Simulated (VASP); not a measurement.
**MgSb: single point with PBE**

The system is MgSb.

```xyz
2
Lattice="0.0000 3.0080 3.0080 3.0080 0.0000 3.0080 3.0080 3.0080 0.0000" Properties=species:S:1:pos:R:3 pbc="T T T"
Mg    0.0000    0.0000    0.0000
Sb    3.0080    3.0080    3.0080
```

The cell was built by a generator and needn't be a form met in nature.

- Program: VASP 6.6.1
- Task: single point
- Functional: PBE
- Potentials or basis: VASP PAW PBE potentials, release 64 (Mg, Sb)
- Cutoff: 520 eV
- k mesh: 5 × 5 × 5
- Occupations: methfessel-paxton, width 0.0731 eV
- Spin: no spin polarisation
- Dipole correction: no
- Further INCAR settings: ALGO = Normal; EDIFF = 1e-06; NBANDS = 10

```json
{"Pressure": "-1.6 GPa", "Band gap on the k mesh": "none (metal or under the smearing width)"}
```

Levels at points of the mesh, in eV from the Fermi level:
| k point | band 1 | band 2 | band 3 | band 4 | band 5 | band 6 | band 7 |
| --- | --- | --- | --- | --- | --- | --- | --- |
| (0.00, 0.00, 0.00) | -10.05 | 1.01 | 1.01 | 1.01 | 2.99 | 5.97 | 5.97 |

Run time: 3.8 s on 1 thread of AMD EPYC 9R45 96-Core Processor (Zen 5) (shared host), peak memory 0.14 GiB.

Caveat: the k mesh is coarse (spacing up to 0.36 Å⁻¹), so the values aren't converged. Spin-orbit coupling is left out, which matters for the levels of Sb.
